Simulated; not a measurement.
The calculation used an electronic-structure code, DFT PBE, scalar-relativistic, plane waves, PAW. Settings: cutoff 420 eV, Γ-centred meshes spaced at most about 0.3 Å⁻¹, and about 0.25 Å⁻¹ or finer for metals (2π included), Gaussian smearing. No spin polarisation.

All energies are static (0 K, no zero-point motion).

Two relaxed structures of Rb2Si2S:

A.

Space group P-3m1 (No. 164). a = 4.043 Å, b = 4.043 Å, c = 11.376 Å, α = 90.00°, β = 90.00°, γ = 120.00°
```csv
atom,site,symmetry,x,y,z
Rb,2d,3m.,0.6667,0.3333,0.1821
Si,2d,3m.,0.6667,0.3333,0.5225
S,1a,-3m.,0.0000,0.0000,0.0000
```

B.

Space group P4/mmm (No. 123). a = 5.840 Å, b = 5.840 Å, c = 6.366 Å, α = 90.00°, β = 90.00°, γ = 90.00°
```
atom  site  symmetry       x       y       z
  Rb    1a     4/mmm  0.0000  0.0000  0.0000
  Rb    1d     4/mmm  0.5000  0.5000  0.5000
  Si    2f      mmm.  0.0000  0.5000  0.0000
   S    1c     4/mmm  0.5000  0.5000  0.0000
```

Question: Which would you expect to be lower, and how large is the difference?

Answer: A is lower, by 0.98 eV/atom. A has space group P-3m1 (No. 164), 32.2 Å³/atom and no gap on its mesh; B has space group P4/mmm (No. 123), 43.4 Å³/atom and no gap. Counting S or Si atoms around Rb (for each partner element, those within 1.25 times its shortest distance or 1.15 times the sum of covalent radii, where it is the nearest in units of that sum or under 1.3; a plus sign parts groups by distance over the sum of covalent radii; a slash parts the counts of unlike sites), A has Rb 3+4 and B has Rb 2/4+4. A holds Si–Si nets (shortest 2.39 Å); in B the shortest Si–Si distance is 4.13 Å. The denser one is the lower, and pressure would at first widen the difference. In A, around Rb lie 3 S at 3.12 Å, 4 Si at 3.87–4.09 Å and 6 Rb at 4.04 Å; around Si lie 3 Si at 2.39 Å; S is surrounded by 6 Rb at 3.12 Å. In B, around Rb on its first site lie 4 Si at 2.92 Å and 4 S at 4.13 Å; around Si lie 2 Rb at 2.92 Å and 2 S at 2.92 Å; around S lie 4 Si at 2.92 Å and 2 Rb at 3.18 Å; 1 more site not described. Both come from invented guesses.

A magnetic state wasn't ruled out in cells without spin, among them P-3m1, P4/mmm. Cells relaxed within their symmetry can be saddle points.
